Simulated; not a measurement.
**Structure search for La₃RuN₄**

These are results of an electronic-structure code, DFT PBE, scalar-relativistic, plane waves, PAW, not measurements. All cells share a 420 eV cutoff and Γ-centred k meshes spaced at most about 0.3 Å⁻¹ (about 0.25 or finer for metals, 2π included). Spin is collinear in cells that carry moments; the others ran without spin or lost their moments.

Energies over the elements count from the elements' standard structures at the same level (N₂ as a molecule), with no fitted energy shifts.

All energies are static (0 K, no zero-point motion). The comparison covers the computed candidates alone. Another magnetic order may lie lower.

Invented guesses were relaxed alike, and ends that match in structure, energy and magnetic state were merged. ΔE counts from the first row. Coordination counts N atoms around La and Ru (those within 1.25 times the shortest such distance or 1.15 times the sum of covalent radii, 1.27 where that leaves under three; a slash parts the counts of unlike sites). The ends were matched against large subsets of the Crystallography Open Database and the Materials Project, so a missing match doesn't prove that a structure is unreported.

| # | reached from | type and space group | atoms | Å³/atom | coordination | ΔE (meV/atom) | gap on mesh (eV) | moments | in databases |
| --- | --- | --- | --- | --- | --- | --- | --- | --- | --- |
| 1 | Mg4Te3Se type (P-4m2) | P-4m2 (No. 115) | 8 | 18.3 | La 4/6, Ru 4 | 0 | 0.00 | none | no match |
| 2 | Fe4Te3Se type (P4mm) | P4mm (No. 99) | 8 | 21.8 | La 4, Ru 4 | 223 | 0.00 | none | no match |
| 3 | Cu3AsS4 type (P-43m) | P-43m (No. 215) | 8 | 19.1 | La 4, Ru 4 | 303 | 0.00 | parallel, 0.6 μB | no match |

The lowest: Space group P-4m2 (No. 115), tetragonal, a = 3.911 Å, c = 9.585 Å. La on a site of symmetry 2mm is surrounded by 2 N at 2.47 Å, 4 N at 2.63–2.74 Å and 4 Ru at 3.32 Å; around La on a site of symmetry -4m2 lie 4 N at 2.43 Å; Ru is surrounded by 4 N at 1.96 Å and 8 La at 3.32 Å; around N on its first site lie 2 Ru at 1.96 Å and 4 La at 2.63–2.74 Å; around N on its second site lie 4 La at 2.43–2.47 Å. Its energy over the elements is −0.89 eV/atom. A negative formation energy is needed for stability but isn't enough: competing phases decide. An observed structure of this formula, if there is one, may be missing.

```xyz
8
Lattice="3.9108 0.0000 0.0000 0.0000 3.9108 0.0000 0.0000 0.0000 9.5855" Properties=species:S:1:pos:R:3 pbc="T T T"
La    1.9554    1.9554    2.9567
La    0.0000    0.0000    0.0000
La    1.9554    1.9554    6.6287
Ru    0.0000    0.0000    4.7927
N     1.9554    0.0000    4.8744
N     0.0000    1.9554    4.7111
N     1.9554    0.0000    1.4433
N     0.0000    1.9554    8.1422
```

The second: Space group P4mm (No. 99), tetragonal, a = 4.066 Å, c = 10.551 Å. La on its first site has 4 N at 2.32 Å; La on its second site is surrounded by 4 N at 2.38 Å, 4 N at 3.21 Å, 5 La at 3.72–3.78 Å and 4 Ru at 3.79 Å; around Ru lie 4 N at 2.03 Å, 4 La at 3.16 Å and 4 La at 3.79 Å; N on its first site is surrounded by 2 Ru at 2.03 Å and 2 La at 2.41 Å; 2 more sites not described. Counting N atoms around La and Ru, the first has La 4/6, Ru 4 and the second has La 4, Ru 4. Cells relaxed within their symmetry can be saddle points.

```yaml
crystal:
  lattice:
    - [4.06648, 0.00000, 0.00000]
    - [0.00000, 4.06648, 0.00000]
    - [0.00000, 0.00000, 10.55118]
  atoms:
    - { symbol: La, position: [0.00000, 0.00000, 0.54924] }
    - { symbol: La, position: [0.50000, 0.50000, 0.32534] }
    - { symbol: La, position: [0.50000, 0.50000, 0.96709] }
    - { symbol: Ru, position: [0.00000, 0.00000, 0.09108] }
    - { symbol: N, position: [0.50000, 0.00000, 0.09037] }
    - { symbol: N, position: [0.50000, 0.00000, 0.44325] }
    - { symbol: N, position: [0.00000, 0.50000, 0.09037] }
    - { symbol: N, position: [0.00000, 0.50000, 0.44325] }
```

Some types were kept out of the candidates beforehand, so the set may lack a known form.
